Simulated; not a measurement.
# The perfect zigzag BP nanoribbon (N = 2, H edges)

Wanted: the relaxed geometry and the bands of the zigzag BP nanoribbon (N = 2, H edges).

Main program and level: unnamed code; DFT PBE, plane waves, PAW; relaxation of a wire's period, in the first sound run; inputs show where later runs differ.

### Step 1. The starting structure

The cell holds 6 atoms: 2 H, 2 B and 2 P. Its edges and angles: a = 13.250 Å, b = 7.000 Å, c = 3.222 Å, α = 90.0°, β = 90.0°, γ = 90.0°. Vacuum lies along a and b. The structure's axis is c.

### Step 2. Relaxation of atoms and period

Band widths follow the bond lengths, so the wire is relaxed first. The atoms and the third cell vector are free; the box across stays fixed as vacuum. Moments are seeded so that a magnetic state can form if it lies lower. A Fermi-Dirac smearing is set since the result may be a metal. The pressure printed is a third of the stress's trace over the whole box, vacuum included; only the stress along the axis is relaxed.

The input, input.yaml:

```yaml
crystal:
  lattice:
    - [13.25, 0.0, 0.0]
    - [0.0, 7.0, 0.0]
    - [0.0, 0.0, 3.2216145021]
  atoms:
    - { symbol: H, position: [0.264150943, 0.5, 0.0] }
    - { symbol: B, position: [0.350943396, 0.5, 0.0], spin: 0.5 }
    - { symbol: P, position: [0.631698113, 0.5, 0.0], spin: -0.5 }
    - { symbol: H, position: [0.735849057, 0.5, 0.0] }
    - { symbol: P, position: [0.421132075, 0.5, 0.5] }
    - { symbol: B, position: [0.561509434, 0.5, 0.5] }
magnetization:
  spin_polarized: true
kpoints:
  mp_grid: { grid: [1, 1, 25] }
scf:
  occupations: { method: fermi_dirac, width: 0.05 }
hamiltonian:
  xc: pbe
relax:
  cell: { fix: [a, b, alpha, beta, gamma] }
  max_steps: 60
```

Command:

```bash
$ dft run input.yaml --threads 4 --pin off --max-ram 16384MiB --backend cpu --events-out ev --progress --plain --runs-dir out
```

Numbers of over 12 decimals in the logs are rounded to 6 here.

The program printed:

```text
Engine: dft, aarch64-unknown-linux-gnu
Pseudopotentials: kind: paw
Pseudopotential: H, paw, valence charge 1, recommended cutoff 420 eV (normal), H.paw
Pseudopotential: B, paw, valence charge 3, recommended cutoff 420 eV (normal), B.paw
Pseudopotential: P, paw, valence charge 5, recommended cutoff 420 eV (normal), P.paw
Functional definition: PBE
  parameter kappa = 0.804
  parameter beta = 0.066725
  exchange = pbe_x(kappa = kappa, mu = beta*pi^2/3)
  correlation = pbe_c(beta = beta)
Crystal: 6 atoms, lattice volume = 298.805 Å³
Basis set: ecut = 420 eV, 5853 PW (Γ), exchange–correlation on 180×96×48 points (8 copies of the dense FFT grid, shifted against one another)
Bands: 16, of which v1, the nominal top of the filled ones, is band 9 counted from 1 (8 counted from 0)
Symmetry: 4 space group operations
Space group: Pmm2 (ITA 25), of the structure as read, at distance tolerance 6.7e-5 Å
Magnetic group: BNS 25.57 (UNI 155), of the structure as read, at distance tolerance 6.7e-5 Å
k-points: 13 of 25
Non-local potential: H, projectors of the file, l = 0: 2, l = 1: 1
Non-local potential: B, projectors of the file, l = 0: 2, l = 1: 2, l = 2: 1
Non-local potential: P, projectors of the file, l = 0: 2, l = 1: 2, l = 2: 2
PAW form: soft (Blöchl's): semilocal exchange-correlation on the pseudo side does not see the compensation charge
PAW one-centre angular grid: H, 110 points (default); XC on 64 Gauss nodes
PAW one-centre angular grid: B, 110 points (default); XC on 64 Gauss nodes
PAW one-centre angular grid: P, 110 points (default); XC on 64 Gauss nodes
Initial density: superposition of atomic densities (neutral atoms: chi_scale 0, normalization atom)
Starting moments: Σ|m| = 1 μB on 2 of 6 sites
Starting magnetic order: compensated ferrimagnet; no operation exchanges its spin sublattices
Initial wavefunctions: pseudopotential atomic-orbital guess
Functional: x = pbe(κ = 0.804, μ = 0.219515), c = pbe(β = 0.066725)
SCF iter   1: F=—  HF=-1856.916635 eV  |F-HF|=—  |Δ(HF+E_count)|=         —  Δρ=2.35e-2 (↑2.20e-2 ↓2.35e-2)  dr2=7.95e0  dr2_m=3.60e-2  M=0.001 μB ∫|m|=0.468 μB  β_m=0.30  ethr=3.10e-3  ⟨swp⟩=9.5  Hψ=3418  notcnv=0  defer=4
preconditioner: auto → Resta (q_TF=auto, 1.708 Å⁻¹)  ε∞=1.7  [insulator: Δε(μ)=0.226 eV  Ē_g=10.751 eV  σ=0.050 eV  W_gap=0.81  n_scr=20 (ndim 8)  ℏωp=8.9 eV  f_vac=0.557  D(μ)=0.38/eV (n_scr^D=2)  ε∞_Penn≈1.7  vacuum switching on, ρ_ref=8.4e-3 e/Å³]
spin=Collinear: Resta preconditioning applied to the charge; magnetization (m = ρ↑ − ρ↓) channel mixes plain (no charge-response kernel on spin).
SCF iter   2: F=—  HF=-1855.261997 eV  |F-HF|=—  |Δ(HF+E_count)|=    1.65e0  Δρ=1.43e-2 (↑1.43e-2 ↓1.39e-2)  dr2=2.24e0  dr2_m=3.71e-2  M=0.000 μB ∫|m|=0.204 μB  β_m=0.30  ethr=3.10e-3  ⟨swp⟩=3.2  Hψ=1050  notcnv=0  defer=58
SCF iter   3: F=—  HF=-1854.726022 eV  |F-HF|=—  |Δ(HF+E_count)|=   5.36e-1  Δρ=8.54e-3 (↑8.28e-3 ↓8.54e-3)  dr2=6.62e-1  dr2_m=2.00e-2  M=0.000 μB ∫|m|=0.181 μB  β_m=0.30  ethr=3.10e-3  ⟨swp⟩=4.0  Hψ=836  notcnv=0  defer=57
SCF iter   4: F=—  HF=-1854.522938 eV  |F-HF|=—  |Δ(HF+E_count)|=   2.03e-1  Δρ=2.90e-3 (↑2.86e-3 ↓2.90e-3)  dr2=4.73e-2  dr2_m=1.11e-2  M=0.000 μB ∫|m|=0.148 μB  β_m=0.30  ethr=3.10e-3  ⟨swp⟩=4.1  Hψ=975  notcnv=0  defer=53
SCF iter   5: F=—  HF=-1854.523279 eV  |F-HF|=—  |Δ(HF+E_count)|=   3.40e-4  Δρ=1.82e-3 (↑1.82e-3 ↓1.56e-3)  dr2=5.71e-3  dr2_m=6.34e-3  M=0.000 μB ∫|m|=0.122 μB  β_m=0.30  ethr=2.63e-4  ⟨swp⟩=4.3  Hψ=844  notcnv=0  defer=52
SCF iter   6: F=—  HF=-1854.528292 eV  |F-HF|=—  |Δ(HF+E_count)|=   5.01e-3  Δρ=1.22e-3 (↑1.16e-3 ↓1.22e-3)  dr2=7.96e-4  dr2_m=3.63e-3  M=0.000 μB ∫|m|=0.102 μB  β_m=0.30  ethr=3.17e-5  ⟨swp⟩=2.3  Hψ=585  notcnv=0  defer=52
SCF iter   7: F=—  HF=-1854.531067 eV  |F-HF|=—  |Δ(HF+E_count)|=   2.77e-3  Δρ=9.07e-4 (↑8.67e-4 ↓9.07e-4)  dr2=7.60e-5  dr2_m=2.14e-3  M=0.000 μB ∫|m|=0.085 μB  β_m=0.30  ethr=4.42e-6  ⟨swp⟩=2.0  Hψ=599  notcnv=0  defer=52
Mixer restart at iter 7: flushing history
spin-set hold released at iteration 7 (site moments contracting): the magnetisation degrees of freedom join the quasi-Newton model from the next iteration; the mixer history was flushed
SCF iter   8: F=—  HF=-1854.532694 eV  |F-HF|=—  |Δ(HF+E_count)|=   1.63e-3  Δρ=6.90e-4 (↑6.87e-4 ↓6.90e-4)  dr2=1.96e-5  dr2_m=1.29e-3  M=0.000 μB ∫|m|=0.071 μB  β_m=0.65  ethr=4.22e-7  ⟨swp⟩=2.2  Hψ=655  notcnv=0  defer=52
SCF iter   9: F=—  HF=-1854.535470 eV  |F-HF|=—  |Δ(HF+E_count)|=   2.78e-3  Δρ=1.75e-4 (↑1.05e-4 ↓1.75e-4)  dr2=3.39e-4  dr2_m=4.24e-5  M=0.000 μB ∫|m|=0.019 μB  β_m=0.55  ethr=1.09e-7  ⟨swp⟩=4.3  Hψ=970  notcnv=0  defer=52
SCF iter  10: F=—  HF=-1854.535467 eV  |F-HF|=—  |Δ(HF+E_count)|=   3.07e-6  Δρ=9.29e-5 (↑9.29e-5 ↓9.09e-5)  dr2=3.03e-6  dr2_m=2.30e-5  M=0.000 μB ∫|m|=0.013 μB  β_m=0.77  ethr=1.09e-7  ⟨swp⟩=3.3  Hψ=729  notcnv=0  defer=52
SCF iter  11: F=—  HF=-1854.535557 eV  |F-HF|=—  |Δ(HF+E_count)|=   8.96e-5  Δρ=2.76e-5 (↑2.76e-5 ↓2.23e-5)  dr2=1.84e-6  dr2_m=1.51e-6  M=0.000 μB ∫|m|=0.004 μB  β_m=0.77  ethr=1.68e-8  ⟨swp⟩=3.0  Hψ=830  notcnv=0  defer=52
SCF iter  12: F=—  HF=-1854.535561 eV  |F-HF|=—  |Δ(HF+E_count)|=   4.61e-6  Δρ=8.20e-6 (↑7.22e-6 ↓8.20e-6)  dr2=8.18e-7  dr2_m=9.92e-8  M=0.000 μB ∫|m|=0.001 μB  β_m=0.66  ethr=1.02e-8  ⟨swp⟩=2.9  Hψ=746  notcnv=0  defer=52
SCF iter  13: F=—  HF=-1854.535561 eV  |F-HF|=—  |Δ(HF+E_count)|=   5.86e-8  Δρ=3.76e-6 (↑3.05e-6 ↓3.76e-6)  dr2=5.14e-8  dr2_m=2.85e-8  M=-0.000 μB ∫|m|=0.000 μB  β_m=0.67  ethr=5.56e-10  ⟨swp⟩=3.6  Hψ=1645  notcnv=0
SCF iter  14: F=—  HF=-1854.535562 eV  |F-HF|=—  |Δ(HF+E_count)|=   4.95e-8  Δρ=1.97e-6 (↑1.97e-6 ↓1.58e-6)  dr2=4.58e-9  dr2_m=8.25e-9  M=-0.000 μB ∫|m|=0.000 μB  β_m=0.76  ethr=2.85e-10  ⟨swp⟩=4.8  Hψ=1223  notcnv=0
SCF iter  15: F=—  HF=-1854.535562 eV  |F-HF|=—  |Δ(HF+E_count)|=   2.09e-8  Δρ=6.85e-7 (↑4.97e-7 ↓6.85e-7)  dr2=1.49e-9  dr2_m=7.66e-10  M=-0.000 μB ∫|m|=0.000 μB  β_m=0.68  ethr=2.55e-11  ⟨swp⟩=4.2  Hψ=1147  notcnv=0
SCF iter  16: F=—  HF=-1854.535562 eV  |F-HF|=—  |Δ(HF+E_count)|=   1.59e-9  Δρ=1.47e-7 (↑1.33e-7 ↓1.47e-7)  dr2=7.59e-12  dr2_m=5.23e-11  M=-0.000 μB ∫|m|=0.000 μB  β_m=0.84  ethr=8.28e-12  ⟨swp⟩=3.4  Hψ=998  notcnv=0
SCF iter  17: F=-1854.535562 eV  HF=-1854.535562 eV  |F-HF|=6.59e-12  |Δ(HF+E_count)|=  1.41e-10  Δρ=4.41e-8 (↑3.83e-8 ↓4.41e-8)  dr2=1.42e-12  dr2_m=4.52e-12  M=-0.000 μB ∫|m|=0.000 μB  ethr=1.00e-12  ⟨swp⟩=2.4  Hψ=780  notcnv=0
[...]
iter 7 did not close the SCF: its close was put off for a magnetic moment that had not settled (scf_convergence_deferred on its scf_iter line)
SCF iter   7: F=-1854.607012 eV  HF=-1854.607012 eV  |F-HF|=2.27e-10  |Δ(HF+E_count)|=   2.70e-9  Δρ=8.36e-7 (↑6.84e-7 ↓8.36e-7)  dr2=6.82e-9  dr2_m=2.55e-10  M=0.000 μB ∫|m|=0.000 μB  β_m=0.62  ethr=4.88e-10  ⟨swp⟩=2.3  Hψ=1290  notcnv=0
SCF iter   8: F=-1854.607012 eV  HF=-1854.607012 eV  |F-HF|=2.88e-10  |Δ(HF+E_count)|=   1.96e-9  Δρ=2.28e-7 (↑2.28e-7 ↓2.07e-7)  dr2=2.62e-10  dr2_m=5.19e-11  M=0.000 μB ∫|m|=0.000 μB  ethr=3.79e-11  ⟨swp⟩=1.2  Hψ=1157  notcnv=0
the starting moments were not kept: the SCF closed with an absolute magnetisation of 1.6e-5 μB, where they sum to 1 μB in size (2 sites). That is at most 0.1 of that sum. Measured as dr2_m measures the in/out step, that magnetisation stands 2.6e-11 eV from none, at or under the dr2_threshold of 6.0e-7 eV: it is no larger than a step whose dr2_m would equal this threshold.
SCF 3 converged in 8 iterations: F = -1854.607012 eV  dr2 = 2.62e-10
relax step   3: F+E_penalty+E_count = -1854.60701159 eV  Δ(F+E_penalty+E_count) = -1.091e-2 eV  max|allowed force component| = 3.864e-2 eV/Å  Δτ_max = 0.0158 Å  P = +0.064 GPa  Ω = 299.302 Å³  energy of the carried Pulay correction = -1.020e-4 eV  fix = [a, b, alpha, beta, gamma]  reactions: a -0.029, b +0.236 GPa  (8 SCF iters, dr2 threshold 6.00e-7 eV, accepted)
[...]
relax step   4: F+E_penalty+E_count = -1854.60705223 eV  Δ(F+E_penalty+E_count) = -4.065e-5 eV  max|allowed force component| = 3.949e-3 eV/Å  Δτ_max = 0.0022 Å  P = +0.082 GPa  Ω = 299.322 Å³  energy of the carried Pulay correction = -1.061e-4 eV  fix = [a, b, alpha, beta, gamma]  reactions: a +0.004, b +0.236 GPa  (8 SCF iters, dr2 threshold 9.33e-8 eV, accepted)
Initial wavefunctions: pseudopotential atomic-orbital guess (no wavefunctions were taken with the density)
iter 1 solved again at ethr=1.15e-6 eV; its pass at ethr=3.10e-3 eV (dr2=2.07e-4 eV) is discarded
SCF iter   1: F=—  HF=-1854.607101 eV  |F-HF|=—  |Δ(HF+E_count)|=         —  Δρ=4.41e-6 (↑4.41e-6 ↓4.41e-6)  dr2=8.31e-9  dr2_m=5.16e-12  M=0.000 μB ∫|m|=0.000 μB  β_m=0.30  ethr=1.15e-6  ⟨swp⟩=3.8  Hψ=4808  notcnv=0
eigensolver tolerance schedule: the retry pair's looser diagonalisation over-reported the residual by 24871.08 of it (diagonalisation noise at an unbounded share of the residual, at the tolerance the schedule requests for it); recorded, not acted on — ethr = c·dr2/N_el stays at c = 1.0e-1
preconditioner: auto → Resta (q_TF=auto, 1.708 Å⁻¹)  ε∞=1.8  [insulator: Δε(μ)=1.331 eV  Ē_g=10.179 eV  σ=0.050 eV  W_gap=1.00  n_scr=20 (ndim 8)  ℏωp=9.1 eV  f_vac=0.617  D(μ)=0.00/eV (n_scr^D=0)  ε∞_Penn≈1.8  vacuum switching on, ρ_ref=7.5e-3 e/Å³]
spin=Collinear: Resta preconditioning applied to the charge; magnetization (m = ρ↑ − ρ↓) channel mixes plain (no charge-response kernel on spin).
SCF iter   2: F=—  HF=-1854.607127 eV  |F-HF|=—  |Δ(HF+E_count)|=   2.60e-5  Δρ=3.09e-6 (↑3.09e-6 ↓3.09e-6)  dr2=3.56e-9  dr2_m=3.34e-12  M=0.000 μB ∫|m|=0.000 μB  β_m=0.50  ethr=4.61e-11  ⟨swp⟩=4.3  Hψ=995  notcnv=0
SCF iter   3: F=—  HF=-1854.607158 eV  |F-HF|=—  |Δ(HF+E_count)|=   3.12e-5  Δρ=1.05e-6 (↑1.05e-6 ↓1.05e-6)  dr2=6.65e-10  dr2_m=1.04e-12  M=0.000 μB ∫|m|=0.000 μB  β_m=0.54  ethr=1.98e-11  ⟨swp⟩=3.2  Hψ=764  notcnv=0
SCF iter   4: F=—  HF=-1854.607163 eV  |F-HF|=—  |Δ(HF+E_count)|=   4.84e-6  Δρ=1.96e-7 (↑1.96e-7 ↓1.95e-7)  dr2=9.62e-11  dr2_m=2.87e-13  M=0.000 μB ∫|m|=0.000 μB  β_m=0.63  ethr=3.70e-12  ⟨swp⟩=2.8  Hψ=680  notcnv=0
SCF iter   5: F=-1854.607163 eV  HF=-1854.607163 eV  |F-HF|=1.29e-8  |Δ(HF+E_count)|=   1.20e-7  Δρ=4.15e-8 (↑3.90e-8 ↓4.15e-8)  dr2=2.21e-11  dr2_m=8.88e-14  M=0.000 μB ∫|m|=0.000 μB  ethr=1.00e-12  ⟨swp⟩=5.7  Hψ=1411  notcnv=0
the starting moments were not kept: the SCF closed with an absolute magnetisation of 7.7e-7 μB, where they sum to 1 μB in size (2 sites). That is at most 0.1 of that sum. Measured as dr2_m measures the in/out step, that magnetisation stands 5.4e-14 eV from none, at or under the dr2_threshold of 6.0e-11 eV: it is no larger than a step whose dr2_m would equal this threshold.
SCF 5 converged in 5 iterations: F = -1854.607163 eV  dr2 = 2.21e-11
relax step   5: F+E_penalty+E_count = -1854.60716309 eV  Δ(F+E_penalty+E_count) = -1.109e-4 eV  max|allowed force component| = 3.976e-3 eV/Å  Δτ_max = 0.0000 Å  P = +0.081 GPa  Ω = 299.322 Å³  fix = [a, b, alpha, beta, gamma]  reactions: a +0.002, b +0.234 GPa  stress off target by 7.66e-3 GPa on what of the cell is left free  SCF on the basis re-selected at this cell (its energy is not comparable with the rows above)  (5 SCF iters)
basis re-selected at this cell: Δ(F+E_penalty+E_count) = -1.109e-4 eV, ΔP = -0.001 GPa vs the last step (what re-selecting the basis moved, of the pressure what is left beyond the Pulay correction that the steps carried, after the strain that the cell walked since its last selection, with what the two solves' SCF thresholds leave and, on support functions, any second-order correction that the steps lacked; it is no m [...]
SCF converged after 5 iterations
Magnetization: 0.0000 μB (9.0000 up, 9.0000 down)
Absolute magnetization: 0.0000 μB (∫|ρ↑−ρ↓|, with the PAW one-centre terms)
Spin contamination: 0.0000 ħ² per cell (⟨S²⟩ above its minimum at these occupations)
Per-site moments (μB) at R_I (Å): [(8.525513310347591e-9, 0.493276), (-1.6133277009933763e-8, 0.493276), (3.2961393295677116e-8, 0.581873), (-1.9995964159205895e-8, 0.581873), (3.797136134527517e-8, 0.763569), (-1.0672484089157829e-7, 0.755077)]
Free energy (F): -1854.607163 eV
Harris-Foulkes:  -1854.607163 eV  (|F-HF|=1.29e-8)
Internal energy: -1854.607163 eV  (E = F + TS)
E sigma→0 (E₀):  -1854.607163 eV
Entropy (-TS):   -0.000001 eV (-0.000 meV/atom)
Fermi energy:    -2.058865 eV
--- Per-component energies (eV) ---
  E_band       = -151.022373
  E_kinetic    = 262.780112
  E_local      = -1770.968535  (includes V_loc(G=0)·N_el)
  E_nonlocal   = 95.522672
  E_hartree    = 750.697506
  E_xc         = -203.110707
  E_vxc        = -217.725148  (∫ρ·V_xc dr)
  E_paw        = -1297.302213  (= ΣΔE_a)
  E_vpaw       = -22.024088  (= ΣTr[D̂ρ^β])
  E_aug_tail   = -0.002522  (compensation charges beyond the density's cutoff)
  E_ewald      = 307.776526
  E_smearing   = -0.000001  (= −TS)
  E_closure    = -0.000000  (closes the sum)
  Σ components = -1854.607163   (vs F -1854.607163, Δ=0.00e0)
--- Forces (eV/Å), atoms counted from 1 ---
  atom   1  H     -0.00139165     0.00000000     0.00000000
  atom   2  B     -0.00204734     0.00000000     0.00000000
  atom   3  P      0.00397606     0.00000000     0.00000000
  atom   4  H     -0.00012119     0.00000000     0.00000000
  atom   5  P     -0.00240602     0.00000000     0.00000000
  atom   6  B      0.00198985     0.00000000     0.00000000
  max |Σ_I F_I| component: 3.05e-7 eV/Å
--- Stress (GPa, compression-positive) ---
        0.001512       0.000000       0.000000
        0.000000       0.234282       0.000000
        0.000000       0.000000       0.007663
  P = ⅓ Tr σ = 0.0812 GPa (0.812 kbar)
--- Relaxed structure (4 steps of the walk, 4 accepted, 1 SCFs on fresh bases) ---
  F+E_penalty+E_count = -1854.60716309 eV   max|allowed force component| = 3.976e-3 eV/Å   (the final SCF, on the basis selected at the relaxed cell)
  cell:  # Å, volume = 299.3220 Å³
    - [13.25, 0.0, 0.0]
    - [0.0, 7.0, 0.0]
    - [0.0, 0.0, 3.227191]
  atoms:
    - { symbol: H, position: [0.263048, 0.5, 0.0] }
    - { symbol: B, position: [0.353298, 0.5, 0.0] }
    - { symbol: P, position: [0.628649, 0.5, 0.0] }
    - { symbol: H, position: [0.735110, 0.5, 0.0] }
    - { symbol: P, position: [0.421757, 0.5, 0.5] }
    - { symbol: B, position: [0.563420, 0.5, 0.5] }
```

The job ended after 24 s (4 threads of Arm Neoverse V1, shared host; peak memory 0.58 GiB).

Step by step:

```csv
step,energy less that of the first step (eV),largest force component (eV/Å),pressure (GPa),volume (Å³)
1,0.0000,1.6475,0.14,298.80
2,-0.0605,0.5852,0.04,300.48
3,-0.0714,0.0386,0.06,299.30
4,-0.0715,0.0039,0.08,299.32
5*,-0.0716,0.0040,0.08,299.32
```

Relaxation steps marked * repeat the geometry before them on a plane-wave basis chosen anew for their cell, so energy and pressure can jump there.

Forces are held to the 4 operations that the run works with; a distortion that breaks them can't arise in this run.

```csv
cell as run,before,after,change
c (Å),3.222,3.227,+0.2 %
```

The atoms that moved most (Å, along periodic axes as changes of fractional coordinates times the final cell, across vacuum about the mean position):

```csv
atom,dx,dy,dz,length
P3,-0.040,0.000,0.000,0.040
B2,0.031,0.000,0.000,0.031
B6,0.025,0.000,0.000,0.025
H1,-0.015,0.000,0.000,0.015
H4,-0.010,0.000,0.000,0.010
P5,0.008,0.000,0.000,0.008
```

The relaxed structure:

```xyz
6
Lattice="13.2500 0.0000 0.0000 0.0000 7.0000 0.0000 0.0000 0.0000 3.2272" Properties=species:S:1:pos:R:3
H     3.4854    3.5000    0.0000
B     4.6812    3.5000    0.0000
P     8.3296    3.5000    0.0000
H     9.7402    3.5000    0.0000
P     5.5883    3.5000    1.6136
B     7.4653    3.5000    1.6136
```

This step gave:

```yaml
cell_length_along_the_wire: 3.227 Å
```

The cell's length comes to 3.227 Å with no moment.

(Continued in part 2 of 3.)

[Logs are printed without paths, hosts, clocks, repeated set-up lines and the standing remarks that a program may print on its own settings, such as how far it seeks lower states.]

[Hosts, paths, dates, database ids (printed as entryN), source tags and the programs' standing remarks are cut or masked in the printed files.]
